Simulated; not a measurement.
**ThS (CsCl type): other levels of theory at one geometry**

Task: rerun one cell of ThS (CsCl type) with changes to the functional and spin–orbit coupling, and weigh what each level gives against its time. This structure was made by substitution into a known type, so it needn't be the compound's stable form.

Computed with an electronic-structure code (DFT at several levels, plane waves, PAW, unless a step's input says otherwise).

7 further runs of the same task are left out: 7 set aside as unsound or not needed.

## Step 1: The starting structure

Symmetry: Pm-3m, No. 221, cubic system. The conventional cell has a = 3.535 Å, b = 3.535 Å, c = 3.535 Å, α = 90.00°, β = 90.00°, γ = 90.00°. Around Th (site symmetry m-3m) lie 8 S at 3.06 Å. S (site symmetry m-3m) has 8 Th at 3.06 Å as nearest neighbours.

Structure file:

```
Th S
1.0
     3.53515    0.00000    0.00000
     0.00000    3.53515    0.00000
     0.00000    0.00000    3.53515
Th S
1 1
Cartesian
  0.0000 0.0000 0.0000
  1.7676 1.7676 1.7676
```

An earlier run at PBE left this cell at 22.090 Å³/atom and -0.01 GPa (10×10×10 mesh), no gap.

Levels to run: PBE+SOC; r²SCAN; PBEsol; LDA; HSE06. Hardware: 2 threads of an x86-64 CPU, shared host.

## Step 2: PBE+SOC

Contents of input.yaml:

```yaml
crystal:
  lattice:
    - [3.5351524611, 0.0, 0.0]
    - [0.0, 3.5351524611, 0.0]
    - [0.0, 0.0, 3.5351524611]
  atoms:
    - { symbol: Th, position: [0.0, 0.0, 0.0] }
    - { symbol: S, position: [0.5, 0.5, 0.5] }
basis:
  ecutwfc: 420
  ecutrho_ratio: 4
kpoints:
  mp_grid: { grid: [10, 10, 10] }
hamiltonian:
  xc: pbe
scf:
  occupations: { method: gaussian, width: 0.05 }
output:
  forces: true
  stress: true
  eigenvalues: true
  populations: true
  hubbard: { sites: [{ species: Th, l: f }] }
  dos: { projected: true, de: 0.02 }
magnetization:
  noncollinear: true
  spin_orbit: true
```

Launch:

```
$ dft run input.yaml --threads 2 --pin off --max-ram 2662MiB --backend cpu --events-out ev --progress --plain --runs-dir out
```

After this run come: r²SCAN; PBEsol; LDA; HSE06.

Q: Predict the outcome of this session. Wanted: for each run, pressure.

The runs gave:

| level | mesh | gap on the mesh (eV) | pressure (GPa) | time |
| --- | --- | --- | --- | --- |
| PBE | 10×10×10 | metal | 0.0 | 26 s* |
| LDA | 10×10×10 | metal | -6.3 | 6.6 s |
| PBEsol | 10×10×10 | metal | -4.5 | 7.5 s |
| PBE+SOC | 10×10×10 | metal | 0.0 | 28 s* |
| r²SCAN | 10×10×10 | metal | 1.1 | 14 s |
| HSE06 | 6×6×6 | metal | -1.4 | 2.4 min |

Times are on 2 threads of an x86-64 CPU, shared host. * Includes bands or densities of states.

The pressure runs from -6.3 GPa (LDA) to 1.1 GPa (r²SCAN); a negative pressure means that level wants a smaller cell, a positive one a larger cell. Every level gives a metal. Total energies of different levels have different zeros and can't be compared. Hybrids use a coarser mesh.

Wall time of the runs with 2 atoms in the input: LDA single point, 6.6 s; PBEsol single point, 7.5 s; r2SCAN single point, 14 s; PBE single point, 26 s; PBE single point with spin-orbit coupling, 28 s; HSE06 single point, 2.4 min. They ran on 2 threads (processor not recorded). This isn't a like-for-like benchmark. The program was a development build.
